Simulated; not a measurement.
Mn, omega (AlB2-type): geometry optimisation

All numbers below come from DFT, RPBE, plane waves (420 eV) with PAW, scalar-relativistic. (PAW data from PBE, frozen cores regenerated.)

k-point mesh 9×9×13, Fermi-Dirac smearing 0.05 eV, starting moments 3.00 ×3 μB. Cell and atoms relax.

Starting structure:

```
Mn
1.0
     4.04933    0.00000    0.00000
    -2.02467    3.50682    0.00000
     0.00000    0.00000    2.48224
Mn
3
Direct
  0.00000 0.00000 0.00000
  0.33333 0.66667 0.50000
  0.66667 0.33333 0.50000
```

**Question.** What cell does the relaxation end in?

**Answer.** P6/mmm with a = 3.929 Å, c = 2.469 Å (c/a = 0.628); 11.01 Å³ per atom against 11.75 at the start (-6.3 %).

**Question.** How much energy does the relaxation gain?

**Answer.** 21.5 meV per atom.

**Question.** Which magnetic state does it end in?

**Answer.** non-magnetic.

The RPBE relaxation behind this (3 atoms in its input) took 91 s on 2 threads of Intel Xeon Platinum 8559C (Emerald Rapids). The host was shared, and the program was a development build.
